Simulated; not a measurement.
Theory: DFT PBE, scalar-relativistic, plane waves, PAW. All cells share a 420 eV cutoff and Γ-centred k meshes spaced at most about 0.3 Å⁻¹ (about 0.25 or finer for metals, 2π included). No spin polarisation in the final relaxations.

Each of these unrelaxed guesses is relaxed in cell and atoms within its symmetry. A guess keeps its type if space group and coordination stay and the shape of the cell changes little (axis ratios within about 15 %, angles within 6°); the volume may change.

1. Ba4Be3

```
Ba Be
1.0
    -3.81357    3.81357    2.84920
     3.81357   -3.81357    2.84920
     3.81357    3.81357   -2.84920
Ba Be
4 3
Cartesian
  1.9033 1.9033 2.8492
  1.9103 1.9103 0.0000
  -1.9033 1.9033 2.8492
  1.9033 -1.9033 2.8492
  0.0000 3.8136 0.0000
  3.8136 0.0000 0.0000
  0.0000 0.0000 2.8492
```

2. YAlC4N4

```
Y Al C N
1.0
     3.38119   -3.71585    0.00000
     3.38119    3.71585    0.00000
     0.00000    0.00000    7.43169
Y Al C N
1 1 4 4
Direct
  0.50000 0.50000 0.50000
  0.00000 0.00000 0.00000
  0.17840 0.82160 0.82160
  0.82160 0.17840 0.17840
  0.17840 0.82160 0.17840
  0.82160 0.17840 0.82160
  0.28972 0.71028 0.71028
  0.71028 0.28972 0.28972
  0.28972 0.71028 0.28972
  0.71028 0.28972 0.71028
```

3. AlCuC4N4 (collinear spin from parallel moments)

```
Al Cu C N
1.0
     5.83412    0.00000    0.00000
     0.00000    5.83412    0.00000
     0.00000    0.00000    5.83412
Al Cu C N
1 1 4 4
Direct
  0.00000 0.00000 0.00000
  0.50000 0.50000 0.50000
  0.18555 0.18555 0.18555
  0.18555 0.81445 0.81445
  0.81445 0.18555 0.81445
  0.81445 0.81445 0.18555
  0.30134 0.30134 0.30134
  0.30134 0.69866 0.69866
  0.69866 0.30134 0.69866
  0.69866 0.69866 0.30134
```

4. Tl2B5

```
Tl B
1.0
     2.34129    1.35174    6.42402
    -2.34129    1.35174    6.42402
     0.00000   -2.70348    6.42402
Tl B
2 5
Direct
  0.93305 0.93305 0.93305
  0.06695 0.06695 0.06695
  0.50000 0.50000 0.50000
  0.64549 0.64549 0.64549
  0.35451 0.35451 0.35451
  0.78749 0.78749 0.78749
  0.21251 0.21251 0.21251
```

5. ZnGaC4N4

```
Zn Ga C N
1.0
     3.58751   -3.62270    0.00000
     3.58751    3.62270    0.00000
     0.00000    0.00000    7.17501
Zn Ga C N
1 1 4 4
Direct
  0.50000 0.50000 0.50000
  0.00000 0.00000 0.00000
  0.81315 0.81315 0.81315
  0.18685 0.18685 0.18685
  0.81315 0.81315 0.18685
  0.18685 0.18685 0.81315
  0.69784 0.69784 0.69784
  0.30216 0.30216 0.30216
  0.69784 0.69784 0.30216
  0.30216 0.30216 0.69784
```

**Question.** Which guesses survive the relaxation?

**Answer.** Guesses 2, 3 and 5 keep their type.

```
guess  kept  start group  end group  V start (Å³/atom)  V end  b/a and c/a, end over start  nearest neighbours start  nearest neighbours end
    1    no       I4/mmm     I4/mmm               23.7   32.5                   1.00, 0.61              Ba 5, Be 4/6            Ba 8, Be 2/8
    2   yes         Cmmm       Cmmm               18.7   22.5                   0.94, 0.92       Al 4, C 1, N 1, Y 4     Al 4, C 1, N 1, Y 4
    3   yes        P-43m      P-43m               19.9   20.2                   1.00, 1.00      Al 4, C 1, Cu 4, N 1    Al 4, C 1, Cu 4, N 1
    4    no         R-3m       R-3m               17.4   12.3                   1.00, 2.28                 B 8, Tl 8             B 1/6, Tl 6
    5   yes         Cmmm       Cmmm               18.6   22.3                   1.10, 1.01      C 1, Ga 4, N 1, Zn 4    C 1, Ga 4, N 1, Zn 4
```

Neighbours count within 15 % of an atom's shortest distance; end groups are read at 0.02 Å (0.05 Å in metals).

No dispersion correction is applied, so the spacing and binding between layers, chains or molecules are poorly described (YAlC4N4 Cmmm, ZnGaC4N4 Cmmm). These runs have no spin–orbit coupling, which can matter for Tl. In ZnGaC4N4 Cmmm an odd number of electrons in the primitive cell allows no gap without spin; a larger cell or a magnetic state could open one. A magnetic state wasn't ruled out in cells without spin, among them Tl2B5 R-3m, ZnGaC4N4 Cmmm. Cells relaxed within their symmetry can be saddle points; a later kick test found a lower structure for YAlC4N4 Cmmm.

In counts of neighbours, a slash parts the counts of unlike sites.

Run times: 5 of the runs behind this (PBE cell relaxation; inputs of 7 to 10 atoms) took 24 s to 4.8 min of wall time each (median 94 s), on one thread of various AMD EPYC and Intel Xeon processors. Launch command: `dft run input.yaml --threads 1 --pin off --max-ram 2560MiB --backend cpu --events-out ev --progress --plain --runs-dir out`. The hosts were shared, so the times are rough. The program was a development build.
